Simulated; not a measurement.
The calculation used DFT PBE, scalar-relativistic, plane waves, PAW. All cells share a 420 eV cutoff and Γ-centred k meshes spaced at most about 0.3 Å⁻¹ (about 0.25 or finer for metals, 2π included). No spin polarisation.

Temperature and zero-point effects are left out.

Problem. Which of these relaxed structures of Al2GaP2 is the lowest in energy?
A. Space group P4/mmm (No. 123), tetragonal, a = 3.359 Å, c = 9.626 Å. Al has 2 P at 2.35–2.46 Å; Ga has 4 P at 2.38 Å; P on its first site is surrounded by 4 Ga at 2.38 Å and 2 Al at 2.46 Å; around P on its second site lie 2 Al at 2.35 Å.
B. Space group I4/mmm (No. 139), tetragonal, a = 4.630 Å, c = 9.004 Å. Al is surrounded by 4 P at 2.50 Å, 1 Al at 2.64 Å, 1 Ga at 3.18 Å and 4 Ga at 3.53 Å; around Ga lie 2 Al at 3.18 Å, 8 P at 3.23 Å and 8 Al at 3.53 Å; P is surrounded by 4 Al at 2.50 Å, 4 Ga at 3.23 Å and 4 P at 3.27 Å.
C. Space group I4/mmm (No. 139), tetragonal, a = 3.945 Å, c = 12.866 Å. Around Al lie 4 P at 2.45 Å, 4 Al at 2.79 Å and 4 Ga at 3.77 Å; Ga is surrounded by 8 P at 3.30 Å and 8 Al at 3.77 Å (long contacts); P has 4 Al at 2.45 Å and 4 Ga at 3.30 Å.
D. Space group P4mm (No. 99), tetragonal, a = 3.373 Å, c = 8.785 Å. Al on its first site is surrounded by 1 P at 2.33 Å and 4 Ga at 2.66 Å; Al on its second site has 5 P at 2.37–2.46 Å; Ga is surrounded by 1 P at 2.31 Å and 4 Al at 2.66 Å; P on its first site has 5 Al at 2.33–2.46 Å; 1 more site not described.

Solution. C. The next of these, B, lies 109 meV/atom higher. Forms: C ThCr2Si2 type, I4/mmm; B I4/mmm; D P4mm; A P4/mmm. Counting P atoms around Al and Ga (those within 1.25 times the shortest such distance or 1.15 times the sum of covalent radii; the shortest distance is added where it is long for a bond; a slash parts the counts of unlike sites): C has Al 4, Ga 8 from 3.3 Å; B has Al 4, Ga 8 from 3.2 Å; D has Al 1/5, Ga 1; A has Al 2, Ga 4. All come from invented guesses. The lowest form computed isn't among them: it has space group P-3m1 (No. 164), 20.8 Å³/atom and lies 76 meV/atom below the best shown.

No dispersion correction is applied, so the spacing and binding between layers, chains or molecules are poorly described (I4/mmm at 20.0 Å³/atom), and this can change margins and order among such cells. In I4/mmm at 20.0 Å³/atom, I4/mmm at 19.3 Å³/atom, P4mm, P4/mmm an odd number of electrons in the primitive cell allows no gap without spin; a larger cell or a magnetic state could open one. Cells relaxed within their symmetry can be saddle points. Some candidate types were left out of the draw beforehand, so a known form may be missing.
